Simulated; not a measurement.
Levels of a HfB(1 1 1) slab: a plane-wave DFT calculation with the program.

Miller indices refer to the conventional cell of Fm-3m (No. 225), a = 4.834 Å, b = 4.834 Å, c = 4.834 Å, α = 90.00°, β = 90.00°, γ = 90.00°.

The slab has 8 planes, was cut to end in B at the top (+c) and Hf at the bottom, and its atoms stand where a relaxation without spin-orbit coupling left them. Listed are levels within 1.2 eV of the Fermi level, the 22 nearest at most. Weights are Löwdin projections on the datasets' atomic orbitals, as shares of the full norm: they are low for levels that spill into the vacuum or into shells that a dataset lacks. Two planes next to each face count as outer, 4 of 8 in all, so a level spread evenly over the slab has a weight near 0.50.

```xyz
8
Lattice="3.4180 0.0000 0.0000 -1.7090 2.9601 0.0000 0.0000 0.0000 24.7678" Properties=species:S:1:pos:R:3 pbc="T T T"
Hf    0.0000    1.9734    7.6649
B     1.7090    0.9867    8.8059
Hf    0.0000    0.0000   10.2905
B     0.0000    1.9734   11.6898
Hf    1.7090    0.9867   13.0970
B     0.0000    0.0000   14.5331
Hf    0.0000    1.9734   15.8524
B     1.7090    0.9867   17.1374
```

Theory: DFT PBE, scalar-relativistic, plane waves, PAW.

Cutoff 420 eV; k points 12×12×1 on the computed 8-atom cell (Γ-centred); Gaussian smearing, width 0.10 eV; no spin polarisation. A dipole correction removes the field between periodic images along c.

Launched as
```bash
dft run input.yaml --threads 2 --pin off --max-ram 5632MiB --backend cpu --events-out ev --progress --plain --runs-dir out
```

72 s on 2 threads of Arm Neoverse V1, with other jobs on the host, peak memory 0.86 GiB

Levels at M (0.500, 0.000), in eV from the Fermi level, with weights (averaged over levels within 1.5 meV, which needn't be degenerate by symmetry):
```csv
level,outer two planes of both faces
-1.091,0.16
-0.717,0.62
-0.424,0.90
0.297,0.83
0.346,0.53
```

Levels at Γ (0.000, 0.000), in eV from the Fermi level, with weights (averaged over levels within 1.5 meV, which needn't be degenerate by symmetry):
```csv
level,levels within 1.5 meV,outer two planes of both faces
-0.952,2,0.70
-0.896,1,0.57
-0.322,1,0.79
0.211,2,0.48
1.151,1,0.29
```

Levels at K (0.333, 0.333), in eV from the Fermi level, with weights (averaged over levels within 1.5 meV, which needn't be degenerate by symmetry):
| level | outer two planes of both faces |
| --- | --- |
| -0.775 | 0.09 |
| -0.565 | 0.31 |
| 0.081 | 0.71 |
| 0.105 | 0.95 |
| 0.962 | 0.89 |
| 1.133 | 0.80 |

Bands cross the Fermi level. 9 of the listed levels have a weight of 0.6 or more on the outer planes; the nearest to the Fermi level is at 0.08 eV at K. The work function of the top face is 5.40 eV. Spin-orbit coupling is left out, which matters for the bands of heavy elements. The rocksalt structure is a prototype's; whether HfB takes it wasn't checked.
